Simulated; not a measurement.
# NbN under strain: 93Nb nuclear quadrupole resonance

Cell: a structure deposited in the COD, relaxed with PBE at fixed cell and then changed (z stretched by 3 %, ions relaxed).

```
Nb N
1.0
     0.00000    2.19450    2.26033
     2.19450    0.00000    2.26033
     2.19450    2.19450    0.00000
Nb N
1 1
Direct
  0.50000 0.50000 0.50000
  0.00000 0.00000 0.00000
```

Sites (sets of like atoms) are named by element and the number of their first atom in this list.

All values are calculated (DFT, PBE, plane waves and PAW, scalar-relativistic, collinear spin, 420 eV cutoff, Γ-centred 18×18×18 k-points, Fermi–Dirac smearing 0.05 eV), not measured. Start moments as typed (μB): 2 on each Nb, none on the rest.

93Nb: I = 9/2, Q = -320.0 mb (year-2017 value). Static lattice, zero field.

(1) At which frequencies do the 93Nb NQR lines lie?

## Answers

(1) For I = 9/2 and η = 0 the lines are |C_Q|/24 times 1, 2, 3 and 4; η shifts the lowest up most.

```csv
site,atoms,V_zz (10²¹ V/m²),C_Q (MHz),η,line frequencies (MHz)
Nb,1,4.91,-38.0,0.00,"1.58, 3.17, 4.75, 6.33"
```

An axis of threefold or higher order runs through Nb, so V_zz lies along it and η is zero.

With no gap above 0.1 eV, as in a metal, the gradients can converge slowly in k. Without spin–orbit coupling (the program notes it for Nb) the gradients can shift by some per cent, and by up to a factor of two, as the program warns. The start moments die out, and the run ends without spin.

The relaxation (1 step) took 32 s of wall time (32 s of CPU time) and 0.64 GiB at its peak, on 1 thread of Intel Xeon Platinum 8488C (Sapphire Rapids) (x86_64; 16 cores open to the job, memory cap 3.0 GiB, no GPU), a shared host with a load of 0.5 a core.
